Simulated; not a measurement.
Level of theory: DFT PBE, scalar-relativistic, plane waves, PAW. All cells share a 420 eV cutoff and Γ-centred k meshes spaced at most about 0.3 Å⁻¹ (about 0.25 or finer for metals, 2π included). No spin polarisation.

All energies are static (0 K, no zero-point motion).

Two forms of Al3Si2F were relaxed alike.

1.

```cif
data_structure
_symmetry_space_group_name_H-M 'Pm'
_symmetry_Int_Tables_number 6
_cell_length_a 2.8136
_cell_length_b 7.7048
_cell_length_c 9.2890
_cell_angle_alpha 90.000
_cell_angle_beta 90.696
_cell_angle_gamma 90.000
_cell_volume 201.36
loop_
_atom_site_label
_atom_site_type_symbol
_atom_site_symmetry_multiplicity
_atom_site_Wyckoff_symbol
_atom_site_fract_x
_atom_site_fract_y
_atom_site_fract_z
_atom_site_occupancy
Al1 Al 2 c 0.41405 0.75024 0.99595 1
Al2 Al 2 c 0.91581 0.75000 0.25440 1
Al3 Al 1 a 0.92258 0.00000 0.61395 1
Al4 Al 1 b 0.92317 0.50000 0.61371 1
Si1 Si 1 a 0.87382 0.00000 0.87894 1
Si2 Si 1 b 0.95411 0.50000 0.87916 1
Si3 Si 2 c 0.41772 0.75004 0.49946 1
F1 F 1 a 0.91769 0.00000 0.25743 1
F2 F 1 b 0.91333 0.50000 0.25723 1
```

2.

```cif
data_structure
_symmetry_space_group_name_H-M 'C2/c'
_symmetry_Int_Tables_number 15
_cell_length_a 17.5535
_cell_length_b 3.9117
_cell_length_c 6.6460
_cell_angle_alpha 90.000
_cell_angle_beta 97.152
_cell_angle_gamma 90.000
_cell_volume 452.79
loop_
_atom_site_label
_atom_site_type_symbol
_atom_site_symmetry_multiplicity
_atom_site_Wyckoff_symbol
_atom_site_fract_x
_atom_site_fract_y
_atom_site_fract_z
_atom_site_occupancy
Al1 Al 4 e 0.00000 0.31448 0.75000 1
Al2 Al 8 f 0.35533 0.20085 0.53591 1
Si1 Si 8 f 0.41404 0.70067 0.38993 1
F1 F 4 d 0.25000 0.25000 0.50000 1
```

Task: Which would you expect to be lower, and how large is the difference?

Result: They are level within the accuracy (4 meV/atom apart, with cell 2 the lower in these runs). Cell 1 has space group Pm (No. 6), 16.8 Å³/atom and no gap on its mesh; cell 2 has space group C2/c (No. 15), 18.9 Å³/atom and no gap. Counting Al or Si atoms around F (for each partner element, those within 1.25 times its shortest distance or 1.15 times the sum of covalent radii, where it is the nearest in units of that sum or under 1.3), cell 1 and cell 2 both have F 2. Origin: cell 1 and cell 2, each invented, then shaken at random and relaxed again.

The k mesh leaves some 4 meV/atom of noise in the energy of each metallic cell. Cells relaxed within their symmetry can be saddle points.
